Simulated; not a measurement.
Method: DFT PBE, scalar-relativistic, plane waves, PAW. Settings: cutoff 420 eV, Γ-centred meshes spaced at most about 0.3 Å⁻¹, and about 0.25 Å⁻¹ or finer for metals (2π included), Gaussian smearing. No spin polarisation in the final relaxations.

Temperature and zero-point effects are left out.

Two forms of Cd were relaxed alike.

A.

```
CELL_PARAMETERS angstrom
-1.47483 1.95427 2.02026
1.47483 -1.95427 2.02026
1.47483 1.95427 -2.02026
ATOMIC_POSITIONS crystal
Cd 0.50000 0.50000 0.00000
```

B.

```
CELL_PARAMETERS angstrom
0.00000 2.25212 2.25212
2.25212 0.00000 2.25212
2.25212 2.25212 0.00000
ATOMIC_POSITIONS crystal
Cd 0.00000 0.00000 0.00000
```

Question: Which form is favoured at zero pressure, and by what margin per atom?

Answer: A is lower, by 8 meV/atom. A has space group Immm (No. 71), 23.3 Å³/atom and no gap on its mesh; B has the fcc type, space group Fm-3m (No. 225), 22.8 Å³/atom and no gap. Counting all near atoms (those within 1.25 times the shortest distance at each site), A has Cd 10 and B has Cd 12. Both come from invented guesses. The part of the Crystallography Open Database at hand lists Cd in space group No. 194, which no cell shown has.

For metals, differences of a few meV/atom aren't resolved. Cells relaxed within their symmetry can be saddle points. The Immm cell of Cd came from shaking the Fm-3m one.

Cost: of two of the runs behind this (PBE cell relaxation), the shorter took 19 s of wall time and the longer 10 min, on one thread of Arm Neoverse V1. Launch command: `dft run input.yaml --threads 1 --pin off --max-ram 2560MiB --backend cpu --events-out ev --progress --plain --runs-dir out`. The hosts were shared, and the program was a development build.
